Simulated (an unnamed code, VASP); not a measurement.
**KTaO3: VASP beside the unnamed code**

Wanted: the spread between two codes on one cell, functional and k mesh. The cell is taken from a series of VASP runs on this material, whose earlier steps may have relaxed, scaled or displaced it; both programs get it as it stands. Valence electrons are named where the data sets of a main pair hold unlike numbers.

Method: plane waves, with VASP 6.6.1 beside it; PBE and r2SCAN, in the unnamed code.

## 1. The structure

It takes space group Pm-3m (No. 221, cubic). The conventional cell has a = 4.049 Å, b = 4.049 Å, c = 4.049 Å, α = 90.00°, β = 90.00°, γ = 90.00°. Nearest to Ta lie 6 O at 2.02 Å. Nearest to K lie 12 O at 2.86 Å. Nearest to O lie 2 Ta at 2.02 Å and 4 K at 2.86 Å. Farther neighbours and most contacts between anions are not listed.

## 2. The unnamed code: elastic constants, PBE

The unnamed code runs on its default PAW (the set named soft_2) files.

Elastic constants are differences of stresses under small strains, so they test the stress and the mesh.

input.yaml

```yaml
crystal:
  lattice:
    - [4.0485663803, 0.0, 0.0]
    - [0.0, 4.0485663803, 0.0]
    - [0.0, 0.0, 4.0485663803]
  atoms:
    - { symbol: Ta, position: [0.0, 0.0, 0.0] }
    - { symbol: K, position: [0.5, 0.5, 0.5] }
    - { symbol: O, position: [0.0, 0.0, 0.5] }
    - { symbol: O, position: [0.0, 0.5, 0.0] }
    - { symbol: O, position: [0.5, 0.0, 0.0] }
hamiltonian:
  xc: pbe
  pseudopotentials: { kind: paw }
kpoints:
  mp_grid: { grid: [6, 6, 6] }
scf:
  occupations: { method: gaussian, width: 0.03 }
elastic:
  mode: relaxed_ion
  stencil: two_point
output:
  forces: true
  stress: true
```

Launch:

```
$ dft run input.yaml --threads 4 --pin off --max-ram 9216MiB --backend cpu --events-out ev --progress --plain --runs-dir out
```

Numbers of over 12 decimals in the logs are rounded to 6 here.

The program printed:

```text
Engine: dft, x86_64-unknown-linux-gnu
Pseudopotentials: kind: paw
Pseudopotential: Ta, paw, valence charge 13, recommended cutoff 420 eV (normal), Ta.paw
Pseudopotential: K, paw, valence charge 9, recommended cutoff 420 eV (normal), K.paw
Pseudopotential: O, paw, valence charge 6, recommended cutoff 420 eV (normal), O.paw
Functional definition: PBE
  parameter kappa = 0.804
  parameter beta = 0.066725
  exchange = pbe_x(kappa = kappa, mu = beta*pi^2/3)
  correlation = pbe_c(beta = beta)
Crystal: 5 atoms, lattice volume = 66.360 Å³
Basis set: ecut = 420 eV, 1309 PW (Γ), exchange–correlation on 60×60×60 points (8 copies of the dense FFT grid, shifted against one another)
Bands: 25, of which v1, the nominal top of the filled ones, is band 20 counted from 1 (19 counted from 0)
Symmetry: 48 space group operations
Space group: Pm-3m (ITA 221), of the structure as read, at distance tolerance 4.0e-5 Å
k-points: 20 of 216
Non-local potential: Ta, projectors of the file, l = 0: 3, l = 1: 2, l = 2: 2, l = 3: 1
Non-local potential: K, projectors of the file, l = 0: 3, l = 1: 2, l = 2: 2
Non-local potential: O, projectors of the file, l = 0: 2, l = 1: 2, l = 2: 1
PAW form: soft (Blöchl's): semilocal exchange-correlation on the pseudo side does not see the compensation charge
PAW one-centre angular grid: Ta, 590 points (default); XC on 64 Gauss nodes
PAW one-centre angular grid: K, 110 points (default); XC on 64 Gauss nodes
PAW one-centre angular grid: O, 110 points (default); XC on 64 Gauss nodes
Initial density: superposition of atomic densities (neutral atoms: chi_scale 0, normalization atom), corrected by the library's trained network
Initial wavefunctions: pseudopotential atomic-orbital guess
Functional: x = pbe(κ = 0.804, μ = 0.219515), c = pbe(β = 0.066725)
SCF iter   1: F=—  HF=-13178.215923 eV  |F-HF|=—  |Δ(HF+E_count)|=         —  Δρ=1.01e-3  dr2=2.30e-4  ethr=1.77e-3  ⟨swp⟩=6.2  Hψ=2459  notcnv=0
preconditioner: auto → Resta (q_TF=auto, 2.508 Å⁻¹)  ε∞=4.8  [insulator: Δε(μ)=2.115 eV  Ē_g=12.861 eV  σ=0.030 eV  W_gap=1.00  n_scr=18 (ndim 8)  ℏωp=25.0 eV  f_vac=0.016  D(μ)=0.00/eV (n_scr^D=0)  ε∞_Penn≈4.8]
SCF iter   2: F=—  HF=-13178.216391 eV  |F-HF|=—  |Δ(HF+E_count)|=   4.68e-4  Δρ=5.08e-4  dr2=7.43e-5  ethr=5.75e-7  ⟨swp⟩=2.0  Hψ=1072  notcnv=0
SCF iter   3: F=—  HF=-13178.216579 eV  |F-HF|=—  |Δ(HF+E_count)|=   1.88e-4  Δρ=2.51e-4  dr2=2.07e-5  ethr=1.86e-7  ⟨swp⟩=2.9  Hψ=818  notcnv=0
SCF iter   4: F=—  HF=-13178.216620 eV  |F-HF|=—  |Δ(HF+E_count)|=   4.09e-5  Δρ=3.77e-5  dr2=8.71e-7  ethr=5.17e-8  ⟨swp⟩=2.0  Hψ=771  notcnv=0  defer=1
SCF iter   5: F=—  HF=-13178.216621 eV  |F-HF|=—  |Δ(HF+E_count)|=   1.47e-6  Δρ=9.12e-6  dr2=8.51e-8  ethr=2.18e-9  ⟨swp⟩=2.1  Hψ=707  notcnv=0  defer=1
SCF iter   6: F=—  HF=-13178.216621 eV  |F-HF|=—  |Δ(HF+E_count)|=   2.47e-9  Δρ=2.32e-6  dr2=2.44e-9  ethr=2.13e-10  ⟨swp⟩=2.1  Hψ=695  notcnv=0  defer=1
SCF iter   7: F=—  HF=-13178.216621 eV  |F-HF|=—  |Δ(HF+E_count)|=   1.82e-9  Δρ=3.13e-7  dr2=3.55e-11  ethr=6.10e-12  ⟨swp⟩=2.1  Hψ=774  notcnv=0  defer=1
SCF iter   8: F=—  HF=-13178.216621 eV  |F-HF|=—  |Δ(HF+E_count)|=  8.91e-11  Δρ=5.10e-8  dr2=1.26e-12  ethr=8.88e-14 (applied; sched 1.00e-12)  ⟨swp⟩=2.1  Hψ=817  notcnv=0  defer=19
SCF iter   9: F=-13178.216621 eV  HF=-13178.216621 eV  |F-HF|=1.82e-12  |Δ(HF+E_count)|=  1.82e-12  Δρ=9.04e-9  dr2=4.68e-14  ethr=1.00e-12  ⟨swp⟩=7.8  Hψ=2090  notcnv=0
SCF 1 converged in 9 iterations: F = -13178.216621 eV  dr2 = 4.68e-14
  greatest PAW one-centre occupation: 0.999 electrons in one spin orbital (limit 2), on the Ta atom at site 0 (counted from 0), in its partial waves of l = 0
Crystal: 5 atoms, lattice volume = 66.227 Å³
Symmetry: 16 space group operations
k-points: 40 of 216
Initial density: handed on by an earlier stage of this run
Initial wavefunctions: those handed on with the density
iter 1 solved again at ethr=1.79e-7 eV; its pass at ethr=3.10e-3 eV (dr2=7.16e-5 eV) is discarded
[...]
preconditioner: auto → Resta (q_TF=auto, 2.508 Å⁻¹)  ε∞=4.8  [insulator: Δε(μ)=2.120 eV  Ē_g=12.876 eV  σ=0.030 eV  W_gap=1.00  n_scr=18 (ndim 8)  ℏωp=25.0 eV  f_vac=0.016  D(μ)=0.00/eV (n_scr^D=0)  ε∞_Penn≈4.8]
[...]
SCF 2 converged in 10 iterations: F = -13178.219095 eV  dr2 = 2.79e-14
Crystal: 5 atoms, lattice volume = 66.492 Å³
[...]
preconditioner: auto → Resta (q_TF=auto, 2.507 Å⁻¹)  ε∞=4.8  [insulator: Δε(μ)=2.111 eV  Ē_g=12.842 eV  σ=0.030 eV  W_gap=1.00  n_scr=18 (ndim 8)  ℏωp=24.9 eV  f_vac=0.016  D(μ)=0.00/eV (n_scr^D=0)  ε∞_Penn≈4.8]
[...]
SCF 3 converged in 9 iterations: F = -13178.213685 eV  dr2 = 9.93e-15
Symmetry: 8 space group operations
k-points: 52 of 216
[...]
preconditioner: auto → Resta (q_TF=auto, 2.508 Å⁻¹)  ε∞=4.8  [insulator: Δε(μ)=2.114 eV  Ē_g=12.859 eV  σ=0.030 eV  W_gap=1.00  n_scr=18 (ndim 8)  ℏωp=25.0 eV  f_vac=0.016  D(μ)=0.00/eV (n_scr^D=0)  ε∞_Penn≈4.8]
[...]
SCF iter  10: F=-13178.216587 eV  HF=-13178.216587 eV  |F-HF|=5.46e-12  |Δ(HF+E_count)|=  1.82e-12  Δρ=2.03e-9  dr2=6.34e-16  ethr=1.00e-12  ⟨swp⟩=4.0  Hψ=4055  notcnv=0
SCF 4 converged in 10 iterations: F = -13178.216587 eV  dr2 = 6.34e-16
iter 1 solved again at ethr=1.35e-10 eV; its pass at ethr=3.10e-3 eV (dr2=5.39e-8 eV) is discarded
SCF iter   1: F=—  HF=-13178.216537 eV  |F-HF|=—  |Δ(HF+E_count)|=         —  Δρ=1.51e-5  dr2=4.54e-8  ethr=1.35e-10  ⟨swp⟩=2.6  Hψ=6848  notcnv=0  defer=51
preconditioner: auto → Resta (q_TF=auto, 2.508 Å⁻¹)  ε∞=4.8  [insulator: Δε(μ)=2.115 eV  Ē_g=12.859 eV  σ=0.030 eV  W_gap=1.00  n_scr=18 (ndim 8)  ℏωp=25.0 eV  f_vac=0.016  D(μ)=0.00/eV (n_scr^D=0)  ε∞_Penn≈4.8]
SCF iter   2: F=—  HF=-13178.216587 eV  |F-HF|=—  |Δ(HF+E_count)|=   5.00e-5  Δρ=7.57e-6  dr2=1.69e-8  ethr=1.13e-10  ⟨swp⟩=3.0  Hψ=3092  notcnv=0  defer=51
SCF iter   3: F=—  HF=-13178.216587 eV  |F-HF|=—  |Δ(HF+E_count)|=   1.47e-9  Δρ=4.82e-6  dr2=3.66e-9  ethr=4.23e-11  ⟨swp⟩=2.1  Hψ=1398  notcnv=0  defer=51
SCF iter   4: F=—  HF=-13178.216587 eV  |F-HF|=—  |Δ(HF+E_count)|=   2.69e-9  Δρ=3.13e-6  dr2=1.51e-9  ethr=9.16e-12  ⟨swp⟩=1.0  Hψ=1248  notcnv=0  defer=51
SCF iter   5: F=—  HF=-13178.216587 eV  |F-HF|=—  |Δ(HF+E_count)|=   1.94e-9  Δρ=1.72e-7  dr2=1.27e-11  ethr=3.77e-12  ⟨swp⟩=2.8  Hψ=2411  notcnv=0  defer=51
SCF iter   6: F=—  HF=-13178.216587 eV  |F-HF|=—  |Δ(HF+E_count)|=  3.64e-12  Δρ=6.69e-8  dr2=1.68e-12  ethr=3.19e-14 (applied; sched 1.00e-12)  ⟨swp⟩=2.0  Hψ=1991  notcnv=0  defer=52
SCF iter   7: F=—  HF=-13178.216587 eV  |F-HF|=—  |Δ(HF+E_count)|=  3.64e-12  Δρ=2.90e-8  dr2=3.20e-13  ethr=4.19e-15 (applied; sched 1.00e-12)  ⟨swp⟩=2.0  Hψ=1770  notcnv=0  defer=52
SCF iter   8: F=-13178.216587 eV  HF=-13178.216587 eV  |F-HF|=5.46e-12  |Δ(HF+E_count)|=  5.46e-12  Δρ=5.63e-9  dr2=2.56e-14  ethr=1.00e-12  ⟨swp⟩=4.0  Hψ=4044  notcnv=0
SCF 5 converged in 8 iterations: F = -13178.216587 eV  dr2 = 2.56e-14
SCF converged after 9 iterations
Free energy (F): -13178.216621 eV
Harris-Foulkes:  -13178.216621 eV  (|F-HF|=1.82e-12)
Internal energy: -13178.216621 eV  (E = F + TS)
E sigma→0 (E₀):  -13178.216621 eV
Fermi energy:    9.241533 eV
--- Per-component energies (eV) ---
  E_band       = -276.243712
  E_kinetic    = 1141.403638
  E_local      = -2278.048493  (includes V_loc(G=0)·N_el)
  E_nonlocal   = 169.667130
  E_hartree    = 795.082673
  E_xc         = -574.836152
  E_vxc        = -651.157235  (∫ρ·V_xc dr)
  E_paw        = -9652.153575  (= ΣΔE_a)
  E_vpaw       = -248.281614  (= ΣTr[D̂ρ^β])
  E_aug_tail   = 0.007515  (compensation charges beyond the density's cutoff)
  E_ewald      = -2779.339357
  E_smearing   = -0.000000  (= −TS)
  E_closure    = 0.000000  (closes the sum)
  Σ components = -13178.216621   (vs F -13178.216621, Δ=0.00e0)
--- Forces (eV/Å), atoms counted from 1 ---
  atom   1  Ta     0.00000000     0.00000000    -0.00000000
  atom   2  K      0.00000000    -0.00000000     0.00000000
  atom   3  O      0.00000000    -0.00000000    -0.00000000
  atom   4  O      0.00000000     0.00000000     0.00000000
  atom   5  O      0.00000000    -0.00000000     0.00000000
  max |Σ_I F_I| component: 6.65e-29 eV/Å
--- Stress (GPa, compression-positive) ---
       -3.246910      -0.000000       0.000000
       -0.000000      -3.246910       0.000000
        0.000000       0.000000      -3.246910
  P = ⅓ Tr σ = -3.2469 GPa (-32.469 kbar)
--- Band table (eV; the first three rows and the last of 20) ---
  k-point 0: bands = [... 16 lower, 7.1985, 7.5557, 7.5557, 7.5557, 10.3006, 10.3006, 10.3006, 14.4642, ... 1 higher]
  k-point 1: bands = [... 16 lower, 6.9385, 7.0891, 7.4520, 7.4520, 10.3342, 11.0423, 11.0423, 14.4985, ... 1 higher]
  k-point 2: bands = [... 16 lower, 6.3473, 6.8827, 7.3772, 7.3772, 10.4033, 12.3138, 12.3138, 14.5161, ... 1 higher]
  k-point 19: bands = [... 16 lower, 4.4367, 8.1825, 8.1825, 8.1825, 14.2906, 14.2906, 14.2906, 16.9657, ... 1 higher]
--- Elastic constants: 2 strain directions × 2 members + reference (group order 48) ---
  dense FFT box of the reference and of every strained cell: 30×30×30
  strains applied: 11, 23; error gains: componentwise 1.00 (the most a stress slope's error grows in a printed constant), spectral 1.73 (1 for all six strains in a standard setting)
  C = ∂σ_k/∂η_j (tension-positive GPa; Voigt order 11 22 33 23 13 12):
       383.236     68.698     68.698     -0.000     -0.000     -0.000
        68.698    383.236     68.698     -0.000     -0.000     -0.000
        68.698     68.698    383.236     -0.000     -0.000     -0.000
         0.000     -0.000      0.000     96.930     -0.000      0.000
         0.000      0.000     -0.000      0.000     96.930     -0.000
        -0.000     -0.000     -0.000      0.000      0.000     96.930
  reference stress σ⁰ (GPa):      3.247      3.247      3.247     -0.000     -0.000      0.000
  C* (energy form; C + prestress term) asymmetry max|C*_kj − C*_jk| = 4.263e-14 GPa — a small one proves nothing (zero by symmetry where the batch's group is 432, −43m or m−3m); a large one is finite-difference/SCF noise where every solve meets its electron count
  moduli (Voigt/Reuss/Hill, GPa): K = 173.54/173.54/173.54   G = 121.07/114.50/117.78   E = 288.16   ν = 0.223
  mechanically stable: yes (min eigenvalue of sym C = 96.93 GPa)
  strain η (Voigt 11):  stress-route row diagonal C_11 = 383.24 GPa, energy-path curvature d²(F+E_count+ΔE)/dδ²/Ω₀ = 385.36 GPa
         δ    σ_11 (GPa)             F (eV)   n_scf  n_hpsi   n_pw
    -2.000e-3       2.4712      -13178.2190948      10   20698   1328   relax 0 steps, max|allowed force component| 9.31e-30 eV/Å
     2.000e-3       4.0042      -13178.2136850       9   21251   1328   relax 0 steps, max|allowed force component| 6.15e-29 eV/Å
  strain η (Voigt 23):  stress-route row diagonal C_44 = 96.93 GPa, energy-path curvature d²(F+E_count+ΔE)/dδ²/Ω₀ = 96.36 GPa
         δ    σ_23 (GPa)             F (eV)   n_scf  n_hpsi   n_pw
    -2.000e-3      -0.1939      -13178.2165871      10   28270   1328   relax 0 steps, max|allowed force component| 3.71e-29 eV/Å
     2.000e-3       0.1939      -13178.2165871       8   23624   1328   relax 0 steps, max|allowed force component| 2.57e-29 eV/Å
```

Wall time 3.2 s (4 threads of Intel Xeon 6975P-C (Granite Rapids), shared host); peak memory 0.48 GiB; 11 s of CPU time.

Reading the cycles: dr2 is the Hartree energy of the density residual (eV), the measure of convergence; HF is the Harris–Foulkes estimate of the energy, which meets the free energy F at convergence.

The run ends at a pressure of -3.25 GPa.

(Continued in part 2 of 3.)

[Lines on the potential files, build, host, timing and source positions are cut from VASP's logs without a mark.]

[Logs are printed without paths, hosts, clocks, repeated set-up lines and the standing remarks that a program may print on its own settings, such as how far it seeks lower states.]

[Hosts, paths, dates, database ids (printed as entryN), source tags and the programs' standing remarks are cut or masked in the printed files.]

[VASP runs that did not converge can be left out without a line of their own.]
